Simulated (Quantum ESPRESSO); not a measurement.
## The valence band of CdF2 as photoemission sees it

What would valence photoemission of CdF2 look like, and what sets its shape? Spin–orbit coupling is left out of the bands throughout.

Program: Quantum ESPRESSO 7.5. Level of theory: DFT, LDA, plane waves, ultrasoft GBRV pseudopotentials, scalar-relativistic, in the first sound run; inputs show where later runs differ. Results are calculated unless marked as measured.

### 1. The starting structure

Symmetry: Fm-3m, No. 225, cubic system. Conventional cell: a = 5.388 Å, b = 5.388 Å, c = 5.388 Å, α = 90.00°, β = 90.00°, γ = 90.00°. Nearest to Cd lie 8 F at 2.33 Å. Nearest to F lie 4 Cd at 2.33 Å. Farther neighbours and most contacts between anions are not listed.

### 2. The base run: self-consistent run

First the self-consistent run; potential, DOS and bands follow from it in later steps.

scf.in

```
&control
  calculation = 'scf'
  prefix = 'pes'
  outdir = './tmp'
  pseudo_dir = './pp'
  tprnfor = .true.
  tstress = .true.
/
&system
  ibrav = 0
  nat = 3
  ntyp = 2
  ecutwfc = 40.0
  ecutrho = 200.0
  occupations = 'smearing'
  nbnd = 23
  smearing = 'fd'
  degauss = 0.00147
/
&electrons
  conv_thr = 1.8e-08
  mixing_beta = 0.5
  electron_maxstep = 120
/
ATOMIC_SPECIES
Cd 112.4140 cd_lda_v1.uspp.F.UPF
F 18.9984 f_lda_v1.4.uspp.F.UPF
CELL_PARAMETERS angstrom
 0.000000000 2.694000000 2.694000000
 2.694000000 0.000000000 2.694000000
 2.694000000 2.694000000 0.000000000
ATOMIC_POSITIONS crystal
Cd 0.000000000 0.000000000 0.000000000
F 0.750000000 0.750000000 0.750000000
F 0.250000000 0.250000000 0.250000000
K_POINTS automatic
8 8 8 0 0 0
```

On the command line:

```console
$ OMP_NUM_THREADS=1 mpirun -n 4 pw.x -nk 4 -in scf.in > scf.out
```

The program printed:

```text
Program PWSCF v.7.5 starts

     This program is part of the open-source Quantum ESPRESSO suite
     for quantum simulation of materials; please cite
         "P. Giannozzi et al., J. Phys.:Condens. Matter 21 395502 (2009);
         "P. Giannozzi et al., J. Phys.:Condens. Matter 29 465901 (2017);
         "P. Giannozzi et al., J. Chem. Phys. 152 154105 (2020);
          URL
     in publications or presentations arising from this work. More details at

     Parallel version (MPI & OpenMP), running on       4 processor cores
     Number of MPI processes:                 4
     Threads/MPI process:                     1

     MPI processes distributed on     1 nodes
     79543 MiB available memory on the printing compute node when the environment starts

     Current dimensions of program PWSCF are:
     Max number of different atomic species (ntypx) = 10
     Max number of k-points (npk) =  40000
     Max angular momentum in pseudopotentials (lmaxx) =  4
     Message from routine setup:
     using ibrav=0 with symmetry is DISCOURAGED, use correct ibrav instead

     K-points division:     npool     =       4
     Subspace diagonalization in iterative solution of the eigenvalue problem:
     a serial algorithm will be used

     G-vector sticks info
     --------------------
     sticks:   dense  smooth     PW     G-vecs:    dense   smooth      PW
     Sum         721     583    187                12627     9185    1639

     Using Slab Decomposition

     bravais-lattice index     =            0
     lattice parameter (alat)  =       7.1997  a.u.
     unit-cell volume          =     263.8878 (a.u.)^3
     number of atoms/cell      =            3
     number of atomic types    =            2
     number of electrons       =        26.00
     number of Kohn-Sham states=           23
     kinetic-energy cutoff     =      40.0000  Ry
     charge density cutoff     =     200.0000  Ry
     scf convergence threshold =      1.8E-08
     mixing beta               =       0.5000
     number of iterations used =            8  plain     mixing
     Exchange-correlation=  SLA  PZ   NOGX NOGC
                           (   1   1   0   0   0   0   0)

     celldm(1)=   7.199651  celldm(2)=   0.000000  celldm(3)=   0.000000
     celldm(4)=   0.000000  celldm(5)=   0.000000  celldm(6)=   0.000000

     crystal axes: (cart. coord. in units of alat)
               a(1) = (   0.000000   0.707107   0.707107 )
               a(2) = (   0.707107   0.000000   0.707107 )
               a(3) = (   0.707107   0.707107   0.000000 )

     reciprocal axes: (cart. coord. in units 2 pi/alat)
               b(1) = ( -0.707107  0.707107  0.707107 )
               b(2) = (  0.707107 -0.707107  0.707107 )
               b(3) = (  0.707107  0.707107 -0.707107 )

     PseudoPot. # 1 for Cd read from file:
     ./pp/cd_lda_v1.uspp.F.UPF
     Pseudo is Ultrasoft + core correction, Zval = 12.0
     Generated by new atomic code, or converted to UPF format
     Using radial grid of  889 points,  6 beta functions with:
                l(1) =   0
                l(2) =   0
                l(3) =   1
                l(4) =   1
                l(5) =   2
                l(6) =   2
     Q(r) pseudized with  6 coefficients,  rinner =    1.000   1.000   1.000
                                                       1.000   1.000

     PseudoPot. # 2 for F  read from file:
     ./pp/f_lda_v1.4.uspp.F.UPF
     Pseudo is Ultrasoft, Zval =  7.0
     Generated by new atomic code, or converted to UPF format
     Using radial grid of  799 points,  4 beta functions with:
                l(1) =   0
                l(2) =   0
                l(3) =   1
                l(4) =   1
     Q(r) pseudized with  8 coefficients,  rinner =    0.950   0.950   0.950

     atomic species   valence    mass     pseudopotential
     Cd               12.00   112.41400     Cd( 1.00)
     F                 7.00    18.99840     F ( 1.00)

     48 Sym. Ops., with inversion, found

   Cartesian axes

     site n.     atom                  positions (alat units)
         1        Cd     tau(   1) = (   0.0000000   0.0000000   0.0000000  )
         2        F      tau(   2) = (   1.0606602   1.0606602   1.0606602  )
         3        F      tau(   3) = (   0.3535534   0.3535534   0.3535534  )

     number of k points=    29  Fermi-Dirac smearing, width (Ry)=  0.0015
                       cart. coord. in units 2pi/alat
        k(    1) = (   0.0000000   0.0000000   0.0000000), wk =   0.0039062
        k(    2) = (   0.0883883   0.0883883  -0.0883883), wk =   0.0312500
        k(    3) = (   0.1767767   0.1767767  -0.1767767), wk =   0.0312500
        k(    4) = (   0.2651650   0.2651650  -0.2651650), wk =   0.0312500
        k(    5) = (  -0.3535534  -0.3535534   0.3535534), wk =   0.0156250
        k(    6) = (   0.1767767   0.0000000   0.0000000), wk =   0.0234375
        k(    7) = (   0.2651650   0.0883883  -0.0883883), wk =   0.0937500
        k(    8) = (   0.3535534   0.1767767  -0.1767767), wk =   0.0937500
        k(    9) = (  -0.2651650  -0.4419417   0.4419417), wk =   0.0937500
        k(   10) = (  -0.1767767  -0.3535534   0.3535534), wk =   0.0937500
        k(   11) = (  -0.0883883  -0.2651650   0.2651650), wk =   0.0937500
        k(   12) = (   0.0000000  -0.1767767   0.1767767), wk =   0.0468750
        k(   13) = (   0.3535534   0.0000000   0.0000000), wk =   0.0234375
        k(   14) = (   0.4419417   0.0883883  -0.0883883), wk =   0.0937500
        k(   15) = (  -0.1767767  -0.5303301   0.5303301), wk =   0.0937500
        k(   16) = (  -0.0883883  -0.4419417   0.4419417), wk =   0.0937500
[...]
k(   22) = (   0.3535534   0.1767767   0.0000000), wk =   0.0937500
        k(   23) = (  -0.2651650  -0.4419417   0.6187184), wk =   0.1875000
        k(   24) = (  -0.1767767  -0.3535534   0.5303301), wk =   0.0937500
        k(   25) = (  -0.1767767  -0.5303301   0.7071068), wk =   0.0937500
        k(   26) = (  -0.0883883  -0.4419417   0.6187184), wk =   0.1875000
        k(   27) = (   0.0000000  -0.3535534   0.5303301), wk =   0.0937500
        k(   28) = (  -0.7071068   0.1767767  -0.0000000), wk =   0.0468750
        k(   29) = (  -0.7071068   0.3535534   0.0000000), wk =   0.0234375

     Dense  grid:    12627 G-vectors     FFT dimensions: (  36,  36,  36)

     Smooth grid:     9185 G-vectors     FFT dimensions: (  30,  30,  30)

     Estimated max dynamical RAM per process >      24.98 MB

     Estimated total dynamical RAM >      90.68 MB

     Check: negative core charge=   -0.000002

[...]
total cpu time spent up to now is        2.3 secs

     total energy              =    -211.78972291 Ry
     estimated scf accuracy    <       0.00000003 Ry

     iteration #  7     ecut=    40.00 Ry     beta= 0.50
     Davidson diagonalization with overlap
     ethr =  1.20E-10,  avg # of iterations =  4.5

     negative rho (up, down):  2.174E-02 0.000E+00

     total cpu time spent up to now is        2.5 secs

     End of self-consistent calculation

          k = 0.0000 0.0000 0.0000 (  1139 PWs)   bands (ev):

   -16.1344 -14.9593  -1.2596  -1.2596  -1.2596   0.0352   0.0352   3.3159
     3.3159   3.3159   3.8958   3.8958   3.8958   7.1064  16.6213  16.6213
    16.6213  21.4287  23.9889  23.9889  27.4570  27.4571  27.4572

          k = 0.0884 0.0884-0.0884 (  1131 PWs)   bands (ev):

   -16.0817 -15.0053  -1.1987  -1.1987  -1.0891   0.0150   0.0150   2.8258
     3.2170   3.2170   3.7652   3.8979   3.8979   7.7080  15.9010  16.8560
    16.8560  22.4552  23.5554  23.5554  27.1942  27.4347  27.4347

          k = 0.1768 0.1768-0.1768 (  1122 PWs)   bands (ev):

   -15.9379 -15.1306  -1.0568  -1.0568  -0.6271  -0.0032  -0.0032   2.0648
     2.9321   2.9321   3.2064   3.9246   3.9246   9.0308  14.7353  17.4620
    17.4620  22.8601  22.8601  23.4123  26.1687  27.3912  27.3912

          k = 0.2652 0.2652-0.2652 (  1131 PWs)   bands (ev):

   -15.7391 -15.3078  -0.9383  -0.9383  -0.0367   0.0512   0.0512   1.5488
     2.4468   2.5883   2.5883   3.9632   3.9632  10.4504  13.7096  18.1425
    18.1425  22.3822  22.3822  22.9267  25.4497  27.3671  27.3671

          k =-0.3536-0.3536 0.3536 (  1158 PWs)   bands (ev):

   -15.5541 -15.4829  -0.9018  -0.9018   0.1078   0.1078   0.2896   1.4546
     1.9629   2.4235   2.4235   3.9802   3.9802  11.2521  13.1116  18.4547
    18.4547  22.2184  22.2184  22.5652  25.1961  27.3703  27.3703

          k = 0.1768 0.0000 0.0000 (  1134 PWs)   bands (ev):

   -16.0654 -15.0185  -1.1713  -1.1713  -1.0410  -0.0554   0.0532   2.7235
     3.0980   3.0980   3.8871   3.9087   3.9087   7.8555  15.7590  16.8971
    16.8971  22.1079  23.5734  24.0962  26.8051  27.6928  27.6934

          k = 0.2652 0.0884-0.0884 (  1126 PWs)   bands (ev):

   -15.9561 -15.1111  -1.0429  -1.0409  -0.6914  -0.1518   0.0647   2.0862
     2.7915   2.8337   3.7059   3.8865   3.9571   8.8594  14.9332  17.2782
    17.3184  21.3112  23.8076  24.7393  26.3753  26.9894  27.9244

          k = 0.3536 0.1768-0.1768 (  1119 PWs)   bands (ev):

   -15.7832 -15.2606  -0.9037  -0.9028  -0.1827  -0.1387   0.0975   1.4880
     2.4311   2.4465   3.2128   3.9060   4.0044  10.2074  14.0847  17.6930
    17.9145  20.5944  23.2508  24.7813  26.1989  26.4178  27.6914

          k =-0.2652-0.4419 0.4419 (  1129 PWs)   bands (ev):

[...]
18.3936  20.3751  22.6874  24.5935  25.9372  26.6562  27.0142

          k =-0.1768-0.3536 0.3536 (  1131 PWs)   bands (ev):

[...]
18.4391  20.8613  22.1981  24.7049  25.9810  26.6892  27.4164

          k =-0.0884-0.2652 0.2652 (  1119 PWs)   bands (ev):

[...]
17.9293  21.8015  22.1851  24.9075  26.4692  26.8140  27.6289

          k = 0.0000-0.1768 0.1768 (  1121 PWs)   bands (ev):

[...]
17.2544  22.6705  22.7251  24.2575  27.1156  27.1710  27.3072

          k = 0.3536 0.0000 0.0000 (  1118 PWs)   bands (ev):

[...]
17.5100  19.7943  24.4044  25.3890  26.7986  27.5327  27.5327

          k = 0.4419 0.0884-0.0884 (  1122 PWs)   bands (ev):

[...]
17.8982  18.8662  24.3012  24.9919  26.8414  27.2797  27.8759

          k =-0.1768-0.5303 0.5303 (  1121 PWs)   bands (ev):

[...]
18.3002  18.8318  23.8683  25.3105  26.3173  26.3697  27.9520

          k =-0.0884-0.4419 0.4419 (  1129 PWs)   bands (ev):

[...]
18.5402  19.3468  22.9665  25.8844  25.9785  26.2392  28.3098

          k = 0.0000-0.3536 0.3536 (  1125 PWs)   bands (ev):

[...]
k = 0.5303-0.0000 0.0000 (  1118 PWs)   bands (ev):

[...]
k =-0.0884-0.6187 0.6187 (  1127 PWs)   bands (ev):

[...]
k = 0.0000-0.5303 0.5303 (  1135 PWs)   bands (ev):

[...]
k =-0.7071 0.0000 0.0000 (  1138 PWs)   bands (ev):

[...]
k = 0.3536 0.1768 0.0000 (  1117 PWs)   bands (ev):

[...]
17.8163  20.2754  23.4416  25.8736  26.1286  26.9625  27.7844

          k =-0.2652-0.4419 0.6187 (  1128 PWs)   bands (ev):

[...]
18.0165  19.8890  22.9114  25.7969  26.3027  26.5361  27.7234

          k =-0.1768-0.3536 0.5303 (  1128 PWs)   bands (ev):

[...]
17.9069  19.9405  22.7156  26.0106  26.1098  26.3559  27.3118

          k =-0.1768-0.5303 0.7071 (  1129 PWs)   bands (ev):

[...]
17.3448  19.0203  24.1846  24.7474  26.1644  27.6505  28.8192

          k =-0.0884-0.4419 0.6187 (  1125 PWs)   bands (ev):

   -15.5541 -15.4376  -0.7774  -0.4249  -0.2268  -0.0363   0.0688   0.8589
     1.7942   2.2480   3.2158   3.7917   4.2648  11.9325  14.4384  15.9422
    17.0975  19.6392  23.6017  25.1008  25.5588  27.6352  29.1304

          k = 0.0000-0.3536 0.5303 (  1126 PWs)   bands (ev):

   -15.5541 -15.4454  -0.7560  -0.4763  -0.2594   0.0294   0.0443   0.8295
     1.9533   2.6415   2.7487   3.8149   4.2159  11.7442  14.4791  15.9707
    17.4317  19.9393  22.9007  25.5332  25.7496  27.3649  28.8335

          k =-0.7071 0.1768-0.0000 (  1126 PWs)   bands (ev):

   -15.5942 -15.3877  -0.9521  -0.2434  -0.2113  -0.0121   0.1297   0.9150
     1.5989   1.7727   3.7480   3.7945   4.3082  12.0908  14.2610  15.5976
    17.3562  19.0645  24.3142  25.0524  25.2003  27.5563  31.0895

          k =-0.7071 0.3536 0.0000 (  1124 PWs)   bands (ev):

   -15.4925 -15.4925  -0.6822  -0.3239  -0.2403  -0.0936  -0.0936   0.8077
     1.7296   2.7740   2.7740   3.7045   4.3498  12.1259  15.4179  15.7008
    15.7008  20.2032  23.2311  25.1609  25.1609  29.0240  29.0240

     the Fermi energy is     5.9893 ev

!    total energy              =    -211.78972294 Ry
     estimated scf accuracy    <          1.3E-09 Ry
     smearing contrib. (-TS)   =       0.00000000 Ry
     internal energy E=F+TS    =    -211.78972294 Ry

     The total energy is F=E-TS. E is the sum of the following terms:
     one-electron contribution =     -60.17738741 Ry
     hartree contribution      =      51.65780796 Ry
     xc contribution           =     -57.34560582 Ry
     ewald contribution        =    -145.92453767 Ry

     convergence has been achieved in   7 iterations

     negative rho (up, down):  2.174E-02 0.000E+00

     Forces acting on atoms (cartesian axes, Ry/au):

     atom    1 type  1   force =     0.00000000    0.00000000    0.00000000
     atom    2 type  2   force =     0.00000000   -0.00000000    0.00000000
     atom    3 type  2   force =     0.00000000    0.00000000   -0.00000000

     Total force =     0.000000     Total SCF correction =     0.000000

     Computing stress (Cartesian axis) and pressure

     negative rho (up, down):  2.174E-02 0.000E+00
          total   stress  (Ry/bohr**3)                   (kbar)     P=      -57.08
  -0.00038801  -0.00000000   0.00000000          -57.08       -0.00        0.00
   0.00000000  -0.00038801  -0.00000000            0.00      -57.08       -0.00
   0.00000000  -0.00000000  -0.00038801            0.00       -0.00      -57.08

     XML data file, charge density, pseudopotentials, collected wavefunctions

     Called by init_run:

     Called by electrons:

     Called by c_bands:

     Called by *egterg:

     Called by h_psi:
                                        0.00s GPU  (     277 calls)

     General routines

     Parallel routines

=------------------------------------------------------------------------------=
   JOB DONE.
=------------------------------------------------------------------------------=
```

The job ended after 3.4 s (4 MPI ranks of Intel Xeon Platinum 8488C (Sapphire Rapids), shared host; 13 s of CPU time).

Numbers from this step:

```yaml
free_energy: -2881.5460 eV
fermi_energy: 5.989 eV
pressure: -5.708 GPa
gap_on_the_k_mesh: 2.757 eV
```

At this level the gap is 2.76 eV on the k-mesh of the self-consistent run, which can miss the band edges.

(Part 1 of 17 ends here.)

[Logs are printed without paths, hosts, clocks, repeated set-up lines and the standing remarks that a program may print on its own settings, such as how far it seeks lower states.]

[Hosts, paths, dates, database ids (printed as entryN), source tags and the programs' standing remarks are cut or masked in the printed files.]

[Maps of the electrostatic potential energy from the unnamed code leave out the sawtooth potential of an applied field or a dipole correction, so their vacuum need not be flat; work functions include it.]

[Peak lists hold at most the 14 tallest peaks of each spectrum; further lines can be left out.]
